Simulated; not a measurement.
# ScGa3 (AuCu3 type): other levels of theory at one geometry

An exercise on one series of results from a longer session: the logs are not shown, and one member is left open.

Program: an electronic-structure code. Level of theory: DFT at several levels, plane waves, PAW. These are calculated values, not measurements.

2 further runs of the same task are left out: 2 that didn't finish.

## The structure to begin with

The structure is cubic, space group Pm-3m (No. 221). Conventional cell: a = 4.124 Å, b = 4.124 Å, c = 4.124 Å, α = 90.00°, β = 90.00°, γ = 90.00°. Around Sc (site symmetry m-3m) lie 12 Ga at 2.92 Å. Ga (site symmetry 4/mmm) is surrounded by 4 Sc at 2.92 Å and 8 Ga at 2.92 Å.

Coordinates:

```
CELL_PARAMETERS angstrom
4.12400 0.00000 0.00000
0.00000 4.12400 0.00000
0.00000 0.00000 4.12400
ATOMIC_POSITIONS crystal
Sc 0.00000 0.00000 0.00000
Ga 0.00000 0.50000 0.50000
Ga 0.50000 0.50000 0.00000
Ga 0.50000 0.00000 0.50000
```

This cell comes from an earlier session at PBE: 17.535 Å³/atom at 0.00 GPa, on a 8×8×8 mesh, metallic.

Levels to run: PBE+SOC; r²SCAN; PBEsol; LDA. Hardware: 2 threads of Arm Neoverse V1, shared host.

The first run:

File input.yaml:

```yaml
crystal:
  lattice:
    - [4.1239977606, 0.0, 0.0]
    - [0.0, 4.1239977606, 0.0]
    - [0.0, 0.0, 4.1239977606]
  atoms:
    - { symbol: Sc, position: [0.0, 0.0, 0.0] }
    - { symbol: Ga, position: [0.0, 0.5, 0.5] }
    - { symbol: Ga, position: [0.5, 0.5, 0.0] }
    - { symbol: Ga, position: [0.5, 0.0, 0.5] }
basis:
  ecutwfc: 420
  ecutrho_ratio: 4
kpoints:
  mp_grid: { grid: [8, 8, 8] }
hamiltonian:
  xc: pbe
scf:
  occupations: { method: gaussian, width: 0.05 }
output:
  forces: true
  stress: true
  eigenvalues: true
  populations: true
  dos: { projected: true, de: 0.02 }
  write_density: true
  write_potential: true
  elf: true
  volumetric_format: npy
magnetization:
  noncollinear: true
  spin_orbit: true
```

The run is started by

```bash
> dft run input.yaml --threads 2 --pin off --max-ram 2662MiB --backend cpu --events-out ev --progress --plain --runs-dir out
```

Steps of the session up to this table: PBE+SOC; r²SCAN; PBEsol; LDA.

One table of the session follows, with a row left open; its other results are not shown here.

| level | pressure (GPa) |
| --- | --- |
| PBE | 0.0 |
| LDA | -6.8 |
| PBEsol | ? |
| PBE+SOC | 0.0 |
| r²SCAN | -2.5 |

Estimate the missing values for PBEsol.

**Answer.** pressure (GPa): -3.9. In the column «pressure (GPa)» it lies between LDA (-6.8) and r²SCAN (-2.5).

The pressure runs from -6.8 GPa (LDA) to 0.0 GPa (PBE); a negative pressure means that level wants a smaller cell, a positive one a larger cell. Total energies of different levels have different zeros and can't be compared.
